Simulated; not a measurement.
## Lattice vibrations of LaO at Γ

Method: DFT PBE, scalar-relativistic, plane waves, PAW. Plane waves to 420 eV; Γ-centred k mesh 18×18×18; Fermi-Dirac smearing of 0.15 eV. No spin polarisation. Phonons by linear response, acoustic sum rule imposed.

Equilibrium structure at this level:
```xyz
2
Lattice="0.0000 2.5829 2.5829 2.5829 0.0000 2.5829 2.5829 2.5829 0.0000" Properties=species:S:1:pos:R:3 pbc="T T T"
La    2.5829    2.5829    2.5829
O     0.0000    0.0000    0.0000
```

The structure comes from a generated guess, relaxed at this level; another structure or a mixture of phases may lie lower. In a metal, frequencies depend on the k mesh and the smearing, soft modes most.

Optical modes at Γ:
```csv
frequency (cm⁻¹),degeneracy
319,3
```

All 3 optical modes at Γ are real: no displacement of atoms at fixed cell lowers the energy to second order. Strains and modes at other wave vectors aren't tested by this run.

The PBE phonon run behind this took 2.2 min (wall time) on one thread of Intel Xeon at 2.5 GHz (Skylake/Cascade Lake), with a peak memory of 1.1 GiB. The host was shared with other jobs. The program was a development build.
